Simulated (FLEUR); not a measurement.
**NiHO2 monolayer: parallel and opposed starts**

Aim: find out whether NiHO2 monolayer carries moments, and which collinear order costs least.

Calculated with FLEUR MaX-R8.1; PBE with U = 6 eV on Ni d; all-electron FLAPW film, Dirac cores, scalar-relativistic bands.

## (1) The structure

The cell holds 4 atoms: 1 Ni, 2 O and 1 H. Its edges and angles: a = 3.032 Å, b = 2.853 Å, c = 18.051 Å, α = 90.0°, β = 90.0°, γ = 118.1°. It derives from NiHO2. One layer cut from the bulk crystal, unrelaxed. Vacuum lies along c.

As a file:

```cif
data_structure
_symmetry_space_group_name_H-M 'P 1'
_symmetry_Int_Tables_number 1
_cell_length_a 3.0323
_cell_length_b 2.8525
_cell_length_c 18.0511
_cell_angle_alpha 90.000
_cell_angle_beta 90.000
_cell_angle_gamma 118.058
_cell_volume 137.78
loop_
_atom_site_label
_atom_site_type_symbol
_atom_site_fract_x
_atom_site_fract_y
_atom_site_fract_z
_atom_site_occupancy
Ni1 Ni 0.41881 0.20941 0.46967 1
O2 O 0.71745 0.85873 0.52531 1
O3 O 0.11972 0.55986 0.41549 1
H4 H 0.63940 0.81970 0.58451 1
```

## (2) Run 1 (ferro +)

The parallel start comes first: it shows whether parallel moments hold. The U counters the self-interaction that shrinks the moments of a localised shell.

inpgen writes inp.xml from crystal.txt; cutoffs, mixing, functional, smearing and local orbitals are then set in the file. The k list default-1 (kpts.xml, not shown) is a Γ-centred 8×8×1 mesh; where the ranks do not divide the number of points, some are split in two of half the weight.

inp.xml

```
<?xml version="1.0" encoding="UTF-8" standalone="no"?>
<fleurInput fleurInputVersion="0.39">
   <comment>
      NiHO2
   </comment>
   <calculationSetup>
      <cutoffs Kmax="4.4" Gmax="13.2" GmaxXC="13.2" numbands="0"/>
      <scfLoop itmax="130" minDistance="0.0001" maxIterBroyd="15" imix="Anderson" alpha="0.03" precondParam="0.0" spinf="2.0" sdNocoIR="T"/>
      <coreElectrons ctail="T" frcor="F" kcrel="0" coretail_lmax="0"/>
      <xcFunctional name="pbe" relativisticCorrections="F"/>
      <magnetism jspins="2"/>
      <soc l_soc="F" theta="0.0" phi="0.0" spav="F"/>
      <expertModes spex="0" secvar="F"/>
      <geometryOptimization l_f="F" forcealpha="1.0" forcemix="BFGS" epsdisp="0.00001" epsforce="0.00001"/>
      <ldaU l_linMix="F" mixParam="0.05" spinf="1.0"/>
   </calculationSetup>
   <cell>
      <bzIntegration valenceElectrons="31.0" mode="hist" fermiSmearingEnergy="0.00293995">
         <kPointListSelection listName="default-1"/>
         <xi:include xmlns:xi="http://www.w3.org/2001/XInclude" href="kpts.xml"> </xi:include>
      </bzIntegration>
      <xi:include xmlns:xi="http://www.w3.org/2001/XInclude" href="sym.xml"> </xi:include>
      <filmLattice scale="1.0" dVac="8.77" dTilda="11.27">
         <bravaisMatrixFilm>
            <row-1>    5.7301277935879806    -0.0000000650443732</row-1>
            <row-2>   -2.5354588448776618     4.7569376133944949</row-2>
         </bravaisMatrixFilm>
         <vacuumEnergyParameters vacuum="1" spinUp="-.25" spinDown="-.25"/>
         <vacuumEnergyParameters vacuum="2" spinUp="-.25" spinDown="-.25"/>
      </filmLattice>
   </cell>
   <atomSpecies>
      <species name="Nickel (Ni2.001" element="Ni" atomicNumber="28">
         <mtSphere radius="2.32" gridPoints="767" logIncrement="0.016"/>
         <atomicCutoffs lmax="8" lnonsphr="6"/>
         <electronConfig flipSpins="F">
            <coreConfig>(1s1/2) (2s1/2) (2p1/2) (2p3/2)</coreConfig>
            <valenceConfig>(3s1/2) (3p1/2) (3p3/2) (4s1/2) (3d3/2) (3d5/2)</valenceConfig>
            <stateOccupation state="(3d3/2)" spinUp="2.0" spinDown="1.2"/>
            <stateOccupation state="(3d5/2)" spinUp="3.0" spinDown="1.8"/>
         </electronConfig>
         <energyParameters s="4" p="4" d="3" f="4"/>
         <ldaU l="2" U="6.0" J="0.0" l_amf="F"/>
         <lo type="SCLO" l="0" n="3" eDeriv="0"/>
         <lo type="SCLO" l="1" n="3" eDeriv="0"/>
      </species>
      <species name="Oxygen (O)" element="O" atomicNumber="8">
         <mtSphere radius="1.1" gridPoints="365" logIncrement="0.028"/>
         <atomicCutoffs lmax="6" lnonsphr="4"/>
         <electronConfig flipSpins="F">
            <coreConfig>(1s1/2)</coreConfig>
            <valenceConfig>(2s1/2) (2p1/2) (2p3/2)</valenceConfig>
            <stateOccupation state="(2p1/2)" spinUp="0.666667" spinDown="0.666667"/>
            <stateOccupation state="(2p3/2)" spinUp="1.333333" spinDown="1.333333"/>
         </electronConfig>
         <energyParameters s="2" p="2" d="3" f="4"/>
      </species>
      <species name="Hydrogen (H)" element="H" atomicNumber="1">
         <mtSphere radius="0.85" gridPoints="283" logIncrement="0.028"/>
         <atomicCutoffs lmax="6" lnonsphr="4"/>
         <electronConfig flipSpins="F">
            <coreConfig></coreConfig>
            <valenceConfig>(1s1/2)</valenceConfig>
            <stateOccupation state="(1s1/2)" spinUp="0.500000" spinDown="0.500000"/>
         </electronConfig>
         <energyParameters s="1" p="2" d="3" f="4"/>
      </species>
   </atomSpecies>
   <atomGroups>
      <atomGroup species="Nickel (Ni2.001">
         <filmPos label="                   1">.4188150000 .2094075000 -1.0345031037</filmPos>
         <force calculate="T" relaxXYZ="TTT"/>
      </atomGroup>
      <atomGroup species="Oxygen (O)">
         <filmPos label="                   2">-.2825450000 -.1412725000 .8635015520</filmPos>
         <force calculate="T" relaxXYZ="TTT"/>
      </atomGroup>
      <atomGroup species="Oxygen (O)">
         <filmPos label="                   3">.1197190000 -.4401405000 -2.8828753521</filmPos>
         <force calculate="T" relaxXYZ="TTT"/>
      </atomGroup>
      <atomGroup species="Hydrogen (H)">
         <filmPos label="                   4">-.3605970000 -.1802985000 2.8828753521</filmPos>
         <force calculate="T" relaxXYZ="TTT"/>
      </atomGroup>
   </atomGroups>
   <output dos="F" band="F" slice="F">
      <bandDOS minEnergy="-.5*Htr" maxEnergy="0.5*Htr" sigma="0.015" storeEVData="T"/>
      <plotting iplot="0" polar="F">
         <plot TwoD="T" vec1="  1.0  0.0  0.0" vec2="  0.0  1.0  0.0" vec3="  0.0  0.0  1.0" zero="  0.0  0.0 -0.5" file="plot"/>
      </plotting>
      <moessbauerParams electricFieldGradient="F" isomerShift="F" coreHyperfine="F" valenceHyperfine="F"/>
   </output>
</fleurInput>
```

crystal.txt

```
NiHO2
&input film=T cartesian=F /
3.03225304397  -0.00000003442  0.00000000000
-1.34170703991  2.51726297873  0.00000000000
0.00000000000  0.00000000000  1.00000000000
1.8897261246
1.0 1.0 1.0

4
28 0.41881500000  0.20940750000  -1.03450310370 : 2.001
8 0.71745500000  0.85872750000  0.86350155198
8 0.11971900000  0.55985950000  -2.88287535208
1 0.63940300000  0.81970150000  2.88287535208

&kpt div1=8 div2=8 div3=1 gamma=T /
```

Started as:

```sh
> OMP_NUM_THREADS=1 inpgen -f crystal.txt > inpgen.log  # inp.xml is then edited as shown
> OMP_NUM_THREADS=1 mpirun -n 4 fleur_MPI > fleur.log
```

What it wrote:

```text
Welcome to FLEUR        (www.flapw.de)
      MaX-Release 8.1          (www.max-centre.eu)

 ========== k-point set info ==========
 Selected k-point list: default-1
 k-point list type: mesh
 0 x 0 x 0
 Number of k points: 24

 ------------Calculation Setup---------------------------
 Number of MPI-tasks      :            4
 Number of PE/node        :            4
 Number of OMP-threads    :            1
 k-points in parallel     :            4
 pe's per k-point         :            1
 No of k-point loops      :            6
 Eigenvalue solver        :       lapack
 Number of basis functions:          476
 Approximate size of matrices (H+S) per k-point:         0.007 GB
 --------------------------------------------------------
 no density matrix found ... skipping LDA+U
Nuclear radius smaller than smallest radial mesh point for atom type 4 -- skipping its core isomer shift
 Reset of history
 Iteration:     1   Distance:      33.69236952 me/bohr^3
Nuclear radius smaller than smallest radial mesh point for atom type 4 -- skipping its core isomer shift
 Iteration:     2   Distance:      36.47048897 me/bohr^3
Nuclear radius smaller than smallest radial mesh point for atom type 4 -- skipping its core isomer shift
 Iteration:     3   Distance:      34.26875294 me/bohr^3
Nuclear radius smaller than smallest radial mesh point for atom type 4 -- skipping its core isomer shift
 Iteration:     4   Distance:      24.40449674 me/bohr^3
Nuclear radius smaller than smallest radial mesh point for atom type 4 -- skipping its core isomer shift
 Iteration:     5   Distance:      26.92010035 me/bohr^3
Nuclear radius smaller than smallest radial mesh point for atom type 4 -- skipping its core isomer shift
 Iteration:     6   Distance:      18.27466203 me/bohr^3
Nuclear radius smaller than smallest radial mesh point for atom type 4 -- skipping its core isomer shift
 Iteration:     7   Distance:      18.96560641 me/bohr^3
Nuclear radius smaller than smallest radial mesh point for atom type 4 -- skipping its core isomer shift
 Iteration:     8   Distance:      16.49420700 me/bohr^3
Nuclear radius smaller than smallest radial mesh point for atom type 4 -- skipping its core isomer shift
 Iteration:     9   Distance:       7.44717315 me/bohr^3
Nuclear radius smaller than smallest radial mesh point for atom type 4 -- skipping its core isomer shift
 Iteration:    10   Distance:       6.41074537 me/bohr^3
Nuclear radius smaller than smallest radial mesh point for atom type 4 -- skipping its core isomer shift
[... 38 iterations left out ...]
 Iteration:    49   Distance:       0.00149052 me/bohr^3
Nuclear radius smaller than smallest radial mesh point for atom type 4 -- skipping its core isomer shift
 Iteration:    50   Distance:       0.00147135 me/bohr^3
Nuclear radius smaller than smallest radial mesh point for atom type 4 -- skipping its core isomer shift
 Iteration:    51   Distance:       0.00067328 me/bohr^3
Nuclear radius smaller than smallest radial mesh point for atom type 4 -- skipping its core isomer shift
 Iteration:    52   Distance:       0.00045532 me/bohr^3
Nuclear radius smaller than smallest radial mesh point for atom type 4 -- skipping its core isomer shift
 Iteration:    53   Distance:       0.00035321 me/bohr^3
Nuclear radius smaller than smallest radial mesh point for atom type 4 -- skipping its core isomer shift
 Iteration:    54   Distance:       0.00043240 me/bohr^3
Nuclear radius smaller than smallest radial mesh point for atom type 4 -- skipping its core isomer shift
 Iteration:    55   Distance:       0.00028381 me/bohr^3
Nuclear radius smaller than smallest radial mesh point for atom type 4 -- skipping its core isomer shift
 Iteration:    56   Distance:       0.00028896 me/bohr^3
Nuclear radius smaller than smallest radial mesh point for atom type 4 -- skipping its core isomer shift
 Iteration:    57   Distance:       0.00011924 me/bohr^3
Nuclear radius smaller than smallest radial mesh point for atom type 4 -- skipping its core isomer shift
 Iteration:    58   Distance:       0.00003023 me/bohr^3

 ********************************************************************
 Run finished successfully
 Stop message:
   all done
 ********************************************************************

--- out.xml (last complete iteration) ---
<iteration numberForCurrentRun="   58" overallNumber="   58">
         [... left out ...]
         <bandgap value="0.0092100885" units="eV"/>
         <sumValenceSingleParticleEnergies value="-29.5844693080" units="Htr"/>
         <FermiEnergy value="-0.0690972936" units="Htr"/>
         <valenceDensity>
            <mtCharges spin="1">
               <mtCharge atomType="1" total="9.2724573" s="1.2049947" p="3.2548645" d="4.7328711" f="0.0560493"/>
               <mtCharge atomType="2" total="1.5915540" s="0.5158914" p="1.0738125" d="0.0016677" f="0.0001580"/>
               <mtCharge atomType="3" total="1.4490691" s="0.5220389" p="0.9258648" d="0.0010601" f="0.0000861"/>
               <mtCharge atomType="4" total="0.1685538" s="0.1570942" p="0.0097713" d="0.0013954" f="0.0002517"/>
            </mtCharges>
            <mtCharges spin="2">
               <mtCharge atomType="1" total="7.9319806" s="1.1893573" p="3.2516921" d="3.4061686" f="0.0589413"/>
               <mtCharge atomType="2" total="1.5779023" s="0.5034776" p="1.0727813" d="0.0014807" f="0.0001395"/>
               <mtCharge atomType="3" total="1.6676465" s="0.5207184" p="1.1458686" d="0.0009596" f="0.0000806"/>
               <mtCharge atomType="4" total="0.1643001" s="0.1529161" p="0.0096921" d="0.0013981" f="0.0002527"/>
            </mtCharges>
            <spinDependentCharge spin="1" total="15.9999979" interstitial="3.3845737" mtSpheres="12.4816342" vacuum1="0.0224061" vacuum2="0.1113839"/>
            <spinDependentCharge spin="2" total="15.0000036" interstitial="3.5233525" mtSpheres="11.3418295" vacuum1="0.0176158" vacuum2="0.1172057"/>
            <totalCharge value="31.0000015273"/>
         </valenceDensity>
         [... left out ...]
         <allElectronCharges>
            <spinDependentCharge spin="1" total="22.9999980" interstitial="3.3846292" mtSpheres="19.4815785" vacuum1="0.0224061" vacuum2="0.1113843"/>
            <spinDependentCharge spin="2" total="22.0000037" interstitial="3.5234081" mtSpheres="18.3417736" vacuum1="0.0176158" vacuum2="0.1172061"/>
            <totalCharge value="45.0000017774"/>
         </allElectronCharges>
         <magneticMomentsInMTSpheres units="muBohr">
            <globalMagMoment atomType="1" vec="0.00000   0.00000   1.34048"/>
            <localMagMoment atomType="1" vec="0.00000   0.00000   1.34048"/>
            <globalMagMoment atomType="2" vec="0.00000   0.00000   0.01365"/>
            <localMagMoment atomType="2" vec="0.00000   0.00000   0.01365"/>
            <globalMagMoment atomType="3" vec="0.00000   0.00000  -0.21858"/>
            <localMagMoment atomType="3" vec="0.00000   0.00000  -0.21858"/>
            <globalMagMoment atomType="4" vec="0.00000   0.00000   0.00425"/>
            <localMagMoment atomType="4" vec="0.00000   0.00000   0.00425"/>
         </magneticMomentsInMTSpheres>
         <moessbauerParams unitsHFF="kG" unitsIS="e/bohr^3" unitsEFG="Htr/bohr^2">
         </moessbauerParams>
         <totalEnergy value="    -1671.5952944275" units="Htr">
            <sumOfEigenvalues value="     -964.3329807380">
               <coreElectrons value="-934.7485114300"/>
               <valenceElectrons value="-29.5844693080"/>
            </sumOfEigenvalues>
            <densityCoulombPotentialIntegral value="-2553.6745316325"/>
            <densityEffectivePotentialIntegral value="-2658.5000222316"/>
            <chargeDenXCDenIntegral value="-80.8690941126"/>
            <FockExchangeEnergyValence value="0.0000000000"/>
            <FockExchangeEnergyCore value="0.0000000000"/>
            <atomTypeDependentContributions atomType="1">
               <electronNucleiInteractionDifferentMTs value="1825.4096120963"/>
               <MadelungTerm value="-3.9786458774"/>
            </atomTypeDependentContributions>
            <atomTypeDependentContributions atomType="2">
               <electronNucleiInteractionDifferentMTs value="81.6778839750"/>
               <MadelungTerm value="-7.6472674969"/>
            </atomTypeDependentContributions>
            <atomTypeDependentContributions atomType="3">
               <electronNucleiInteractionDifferentMTs value="81.4649972194"/>
               <MadelungTerm value="-8.1780987355"/>
            </atomTypeDependentContributions>
            <atomTypeDependentContributions atomType="4">
               <electronNucleiInteractionDifferentMTs value="0.3326816355"/>
               <MadelungTerm value="-0.1888660063"/>
            </atomTypeDependentContributions>
            <dftUCorrection value="-0.8220770501"/>
            <tkbTimesEntropy value="0.0008255995"/>
            <freeEnergy value="-1671.5961200270"/>
            <extrapolationTo0K value="-1671.5957072272"/>
         </totalEnergy>
         <ldaUDensityMatrix>
            <densityMatrixFor spin="1" atomType="1" uIndex="1" l="2" U="6.00000000" J="0.00000000">
               (+0.94987,+0.00000) (-0.02697,-0.02525) (+0.00022,+0.00045) (+0.00071,-0.02929) (-0.00931,+0.02277)
               (-0.02697,+0.02525) (+0.93020,+0.00000) (+0.00143,+0.00148) (-0.02828,-0.04211) (+0.00661,+0.02854)
               (+0.00022,-0.00045) (+0.00143,-0.00148) (+0.97274,+0.00000) (-0.00202,-0.00036) (+0.00034,+0.00037)
               (+0.00071,+0.02929) (-0.02828,+0.04211) (-0.00202,+0.00036) (+0.93020,+0.00000) (+0.03600,+0.00831)
               (-0.00931,-0.02277) (+0.00661,-0.02854) (+0.00034,-0.00037) (+0.03600,-0.00831) (+0.94987,+0.00000)
            </densityMatrixFor>
            <densityMatrixFor spin="2" atomType="1" uIndex="1" l="2" U="6.00000000" J="0.00000000">
               (+0.71384,+0.00000) (+0.03400,+0.00414) (+0.00506,+0.02054) (-0.03604,-0.34518) (+0.01227,-0.03003)
               (+0.03400,-0.00414) (+0.50543,+0.00000) (-0.01461,-0.02047) (+0.01133,+0.01688) (+0.03442,+0.34534)
               (+0.00506,-0.02054) (-0.01461,+0.02047) (+0.96764,+0.00000) (+0.02514,+0.00072) (+0.01710,+0.01245)
               (-0.03604,+0.34518) (+0.01133,-0.01688) (+0.02514,-0.00072) (+0.50543,+0.00000) (-0.02239,-0.02591)
               (+0.01227,+0.03003) (+0.03442,-0.34534) (+0.01710,-0.01245) (-0.02239,+0.02591) (+0.71384,+0.00000)
            </densityMatrixFor>
         </ldaUDensityMatrix>
         <ldaUDensityMatrixConvergence>
            <distance spin="1" distance="0.000001"/>
            <distance spin="2" distance="0.000002"/>
         </ldaUDensityMatrixConvergence>
         <densityConvergence units="me/bohr^3">
            <chargeDensity spin="1" distance="0.0000204274"/>
            <chargeDensity spin="2" distance="0.0000205129"/>
            <overallChargeDensity distance="0.0000302295"/>
            <spinDensity distance="0.0000276096"/>
         </densityConvergence>
      </iteration>
```

It took 2.2 min on 4 MPI ranks of Intel Xeon Platinum 8488C (Sapphire Rapids), shared host; peak memory 0.61 GiB.

Spin moment in the muffin-tin sphere by atom:

```csv
atom,spin moment in the muffin-tin sphere (μB)
Ni1,1.34
O2,0.01
O3,-0.22
H4,0.00
```

Numbers from this step:

```yaml
free_energy: -45486.4477 eV
program_s_band_gap_on_this_mesh_in_a_metal_only_a_level_spacing: 0.009210 eV
magnetization: 1 μB
final_state: ferromagnetic, with opposed induced moments
```

After 58 cycles the largest moment stands at 1.34 μB.

(Part 1 of 4 ends here.)

[Logs and program files are shortened in this print: banners, set-up blocks, solver, clock and traceback lines can be left out without a mark of their own.]

[Logs are printed without paths, hosts, clocks, repeated set-up lines and the standing remarks that a program may print on its own settings, such as how far it seeks lower states.]

[Hosts, paths, dates, database ids (printed as entryN), source tags and the programs' standing remarks are cut or masked in the printed files.]

[Where a cell is said to come from a database of computed structures, the database is the Materials Project.]
